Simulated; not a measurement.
Theory: DFT PBE, scalar-relativistic, plane waves, PAW. All cells share a 420 eV cutoff and Γ-centred k meshes spaced about 0.3 Å⁻¹ or finer (0.25 for metals, 2π included). No spin polarisation in the final relaxations.

All energies are static (0 K, no zero-point motion). All come from trial cells, and lower structures may exist.

**Question.** These unrelaxed guesses for BaZr₂O₅ are each relaxed within their symmetry. Order them by the energy at which they end, lowest first.
A.

```xyz
16
Lattice="-2.1000 2.1000 12.5000 2.1000 -2.1000 12.5000 2.1000 2.1000 -12.5000" Properties=species:S:1:pos:R:3 pbc="T T T"
Ba    2.1000    0.0000    6.2500
Ba    0.0000    0.0000   12.5000
Zr    0.0000    0.0000   22.9000
Zr    0.0000    0.0000    2.1000
Zr    0.0000    2.1000    8.3500
Zr    0.0000    2.1000    4.1500
O     0.0000    0.0000    0.0000
O     2.1000    0.0000    2.1250
O     2.1000    0.0000   10.3750
O     0.0000    2.1000   10.5500
O     0.0000    2.1000    1.9500
O     0.0000    2.1000    6.2500
O     0.0000    0.0000   16.6250
O     0.0000    0.0000    8.3750
O     0.0000    0.0000   20.7000
O     0.0000    0.0000    4.3000
```

B.

```xyz
8
Lattice="4.2694 0.0000 0.0000 0.0000 4.2694 0.0000 0.0000 0.0000 7.8356" Properties=species:S:1:pos:R:3 pbc="T T T"
Ba    0.0000    0.0000    0.0000
Zr    2.1347    2.1347    1.8428
Zr    2.1347    2.1347    5.9928
O     0.0000    2.1347    1.2217
O     2.1347    0.0000    1.2217
O     0.0000    2.1347    6.6139
O     2.1347    0.0000    6.6139
O     2.1347    2.1347    3.9178
```

C.

```xyz
8
Lattice="2.1000 -6.2500 0.0000 2.1000 6.2500 0.0000 0.0000 0.0000 4.2000" Properties=species:S:1:pos:R:3 pbc="T T T"
Ba    2.1000    0.0000    2.1000
Zr    2.1000    4.1500    0.0000
Zr    2.1000   -4.1500    0.0000
O     0.0000    0.0000    0.0000
O     2.1000    4.1250    2.1000
O     2.1000   -4.1250    2.1000
O     2.1000   -1.9375    0.0000
O     2.1000    1.9375    0.0000
```

**Answer.** A (ends in I4_1/amd, 0 meV/atom), C (ends in Cmmm, 15 meV/atom), B (ends in P4/mmm, 83 meV/atom).

With atoms moved at random, Cmmm and P4/mmm came back. Without a clear test, and held by symmetry: I4_1/amd. Some candidate types were left out of the draw beforehand, so a known form may be missing.

Cost: 6 of the runs behind this (PBE cell relaxation; inputs of 8 to 16 atoms) needed 26 s to 6.7 min of wall time each (median 98 s), on one thread of Arm Neoverse V2. Launch command: `dft run input.yaml --threads 1 --pin off --max-ram 2560MiB --backend cpu --events-out ev --progress --plain --runs-dir out`. The hosts were shared with other jobs. The program was a development build.
